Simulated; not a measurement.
Theory: DFT PBE, scalar-relativistic, plane waves, PAW. All cells share a 420 eV cutoff and Γ-centred k meshes spaced at most about 0.3 Å⁻¹ (about 0.25 or finer for metals, 2π included). Cells run with spin keep no moment; the others have no spin polarisation.

Temperature and zero-point effects are left out.

Two relaxed structures of Ti5Si2S:

A.

Space group P4/mmm (No. 123). a = 4.409 Å, b = 4.409 Å, c = 6.243 Å, α = 90.00°, β = 90.00°, γ = 90.00°
| atom | site | symmetry | x | y | z |
| --- | --- | --- | --- | --- | --- |
| Ti | 4i | 2mm. | 0.0000 | 0.5000 | 0.2774 |
| Ti | 1c | 4/mmm | 0.5000 | 0.5000 | 0.0000 |
| Si | 1a | 4/mmm | 0.0000 | 0.0000 | 0.0000 |
| Si | 1d | 4/mmm | 0.5000 | 0.5000 | 0.5000 |
| S | 1b | 4/mmm | 0.0000 | 0.0000 | 0.5000 |

B.

Space group P4/mmm (No. 123). a = 3.311 Å, b = 3.311 Å, c = 10.998 Å, α = 90.00°, β = 90.00°, γ = 90.00°
```json
{"atom": "Ti", "site": "1b", "symmetry": "4/mmm", "x": "0.0000", "y": "0.0000", "z": "0.5000"}
{"atom": "Ti", "site": "2h", "symmetry": "4mm", "x": "0.5000", "y": "0.5000", "z": "0.8786"}
{"atom": "Ti", "site": "2g", "symmetry": "4mm", "x": "0.0000", "y": "0.0000", "z": "0.7389"}
{"atom": "Si", "site": "2h", "symmetry": "4mm", "x": "0.5000", "y": "0.5000", "z": "0.6295"}
{"atom": "S", "site": "1a", "symmetry": "4/mmm", "x": "0.0000", "y": "0.0000", "z": "0.0000"}
```

Problem. Which placement of the atoms is lower in energy, and by how much?

Solution. B is lower, by 54 meV/atom. The two share one framework of sites and differ in which element sits where. A has space group P4/mmm (No. 123), 15.2 Å³/atom and no gap on its mesh; B has space group P4/mmm (No. 123), 15.1 Å³/atom and no gap. Counting S or Si atoms around Ti (for each partner element, those within 1.25 times its shortest distance or 1.15 times the sum of covalent radii, where it is the nearest in units of that sum or under 1.3; a slash parts the counts of unlike sites), A has Ti 6 and B has Ti 5/8. In A, Ti on a site of symmetry 2mm is surrounded by 2 S at 2.61 Å, 2 Si at 2.61 Å, 3 Ti at 2.78–2.80 Å and 2 Si at 2.80 Å; Si on its first site has 8 Ti at 2.80 Å, 4 Ti at 3.12 Å and 2 S at 3.12 Å; S has 8 Ti at 2.61 Å and 6 Si at 3.12 Å; 2 more sites not described. In B, Ti on a site of symmetry 4/mmm has 2 Ti at 2.63 Å, 8 Si at 2.74 Å and 4 Ti at 3.31 Å; Si has 9 Ti at 2.63–2.74 Å, 1 Si at 2.85 Å and 4 Si at 3.31 Å; around S lie 8 Ti at 2.70 Å, 2 Ti at 2.87 Å and 4 S at 3.31 Å; 2 more sites not described. Both come from invented guesses. The lowest form computed isn't among them: it has space group I4/mcm (No. 140), 15.0 Å³/atom and lies 252 meV/atom below the best shown.

Cells relaxed within their symmetry can be saddle points.
